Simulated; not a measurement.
An ordered 4-atom cell of Cd2TeO on the rocksalt lattice (R-3m), relaxed with r2SCAN. It is trigonal, R-3m (No. 166); conventional cell a = 3.778 Å, c = 19.256 Å, 19.84 Å³ an atom. O is surrounded by 6 Cd at 2.48 Å; Te is surrounded by 6 Cd at 2.98 Å; Cd is surrounded by 3 O at 2.48 Å and 3 Te at 2.98 Å.

```
CELL_PARAMETERS angstrom
1.88910 1.09067 6.41856
-1.88910 1.09067 6.41856
0.00000 -2.18135 6.41856
ATOMIC_POSITIONS crystal
O 0.00000 0.00000 0.00000
Te 0.50000 0.50000 0.50000
Cd 0.27220 0.27220 0.27220
Cd 0.72780 0.72780 0.72780
```

The questions ask for values computed with a plane-wave code on this geometry. Values at 0 K without nuclear motion; no magnetic order is allowed, and the phase may be a hypothetical one.

Task: Is there a gap with r2SCAN, and of what kind?

Result: With r2SCAN the bands overlap by 1.20 eV (counted from 1, band 31 peaks at Γ and band 32 bottoms out at F): no gap.

Task: Estimate the gap with PBE on 8×8×8.

Result: With PBE the bands overlap by 1.22 eV (counted from 1, band 31 peaks at Γ and band 32 bottoms out at S₂–F (0.80 of the way from S₂)): no gap.

Task: Estimate the gap with PBE+SOC on 8×8×8.

Result: PBE+SOC gives no gap: the lowest nominally empty band dips 0.98 eV below the top of the last filled one (its bottom at S₂–F (0.80 of the way from S₂), the top at T), so the cell is a metal or semimetal at this level. Spin-orbit coupling itself accounts for +0.24 eV.

Only the levels marked +SOC include spin-orbit coupling.

Run times: 5 timed runs behind this (inputs of 4 atoms) needed 20 s to 2.4 min of wall time each (median 90 s), on 2 threads of Intel Xeon at 2.5 GHz (Skylake/Cascade Lake). Among them: PBE band structure, 20 s; r2SCAN single point, 35 s; PBE relaxation, 2.3 min; r2SCAN relaxation, 2.4 min. The times give a sense of scale, and aren't a controlled comparison. The hosts were shared with other jobs. The program was a development build.
